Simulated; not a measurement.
Method: DFT PBE, scalar-relativistic, plane waves, PAW. All cells share a 420 eV cutoff and Γ-centred k meshes spaced at most about 0.3 Å⁻¹ (about 0.25 or finer for metals, 2π included). No spin polarisation.

Temperature and zero-point effects are left out.

Problem. Order these relaxed structures of Ga2GeTeSe by energy, lowest first, with the energy over the lowest of them.
A.

```cif
data_structure
_symmetry_space_group_name_H-M 'P4/mmm'
_symmetry_Int_Tables_number 123
_cell_length_a 5.2631
_cell_length_b 5.2631
_cell_length_c 5.2776
_cell_angle_alpha 90.000
_cell_angle_beta 90.000
_cell_angle_gamma 90.000
_cell_volume 146.19
loop_
_atom_site_label
_atom_site_type_symbol
_atom_site_symmetry_multiplicity
_atom_site_Wyckoff_symbol
_atom_site_fract_x
_atom_site_fract_y
_atom_site_fract_z
_atom_site_occupancy
Ga1 Ga 2 e 0.00000 0.50000 0.50000 1
Ge1 Ge 1 c 0.50000 0.50000 0.00000 1
Te1 Te 1 a 0.00000 0.00000 0.00000 1
Se1 Se 1 d 0.50000 0.50000 0.50000 1
```

B.

```cif
data_structure
_symmetry_space_group_name_H-M 'Cmmm'
_symmetry_Int_Tables_number 65
_cell_length_a 5.3571
_cell_length_b 10.7564
_cell_length_c 5.5777
_cell_angle_alpha 90.000
_cell_angle_beta 90.000
_cell_angle_gamma 90.000
_cell_volume 321.40
loop_
_atom_site_label
_atom_site_type_symbol
_atom_site_symmetry_multiplicity
_atom_site_Wyckoff_symbol
_atom_site_fract_x
_atom_site_fract_y
_atom_site_fract_z
_atom_site_occupancy
Ga1 Ga 4 i 0.00000 0.75251 0.00000 1
Ge1 Ge 2 a 0.00000 0.00000 0.00000 1
Te1 Te 2 c 0.50000 0.00000 0.50000 1
Se1 Se 2 b 0.50000 0.00000 0.00000 1
```

Solution. A (0 meV/atom), B (72 meV/atom). Forms: A P4/mmm; B Cmmm. Both come from invented guesses. The lowest form computed isn't among them: it has space group P4mm (No. 99), 24.6 Å³/atom and lies 0.31 eV/atom below the best shown. Even the lowest of the cells shown lies +0.28 eV/atom against the elements.

These runs have no spin–orbit coupling, which can matter for Te. Cells relaxed within their symmetry can be saddle points. Some structure types and database cells were kept out of the candidates from the start, so a known form may be missing.
